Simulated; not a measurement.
# Calculated coordination and 17O quadrupole coupling for WO₃ under strain

Cell: a COD entry, relaxed with PBE at fixed cell and then changed (z compressed by 1 %, ions relaxed).

```cif
data_structure
_symmetry_space_group_name_H-M 'P 1'
_symmetry_Int_Tables_number 1
_cell_length_a 5.2885
_cell_length_b 5.2885
_cell_length_c 7.7840
_cell_angle_alpha 90.000
_cell_angle_beta 90.000
_cell_angle_gamma 90.000
_cell_volume 217.70
loop_
_atom_site_label
_atom_site_type_symbol
_atom_site_fract_x
_atom_site_fract_y
_atom_site_fract_z
_atom_site_occupancy
W1 W 0.50000 0.00000 0.27979 1
W2 W 0.00000 0.50000 0.22021 1
W3 W 0.00000 0.50000 0.72021 1
W4 W 0.50000 0.00000 0.77979 1
O5 O 0.20985 0.79015 0.25000 1
O6 O 0.70985 0.70985 0.25000 1
O7 O 0.79015 0.20985 0.25000 1
O8 O 0.29015 0.29015 0.25000 1
O9 O 0.29015 0.70985 0.75000 1
O10 O 0.79015 0.79015 0.75000 1
O11 O 0.70985 0.29015 0.75000 1
O12 O 0.20985 0.20985 0.75000 1
O13 O 0.50000 0.00000 0.00641 1
O14 O 0.00000 0.50000 0.49359 1
O15 O 0.00000 0.50000 0.99359 1
O16 O 0.50000 0.00000 0.50641 1
```

Sites (sets of like atoms) are named by element and the number of their first atom in this list.

The numbers come from a DFT calculation (PBE, plane waves and PAW, scalar-relativistic, 420 eV cutoff, Γ-centred 5×5×3 k-points, Fermi–Dirac smearing 0.02 eV).

Q(17O) = -25.58 mb.

Question: Rank these O sites by |C_Q|, smallest first.
A. O5: 2 W at 1.91 Å, angle 162°
B. O13: 2 W at 1.76–2.13 Å, angle 180°

Answer: B (1.10 MHz, η = 0.00), A (2.76 MHz, η = 0.44).

An axis of threefold or higher order runs through O13, so V_zz lies along it and η is zero. Like point charges on the first shell alone (each adding as 1/d³) would put O13 above O5: the covalent part of each bond and the atoms beyond the first shell count as well.

Without spin–orbit coupling the gradients at and beside W can be off by some per cent, at some sites by more.

Run time: the run behind this (16 atoms in its input) took 18 s on 4 threads of Intel Xeon Platinum 8259CL (Skylake/Cascade Lake), with a peak memory of 0.86 GiB. Launch command: `dft run input.yaml --threads 4 --pin off --max-ram 8192MiB --backend cpu --events-out ev --progress --plain --runs-dir out`. The host was shared with other jobs. The program was a development build.
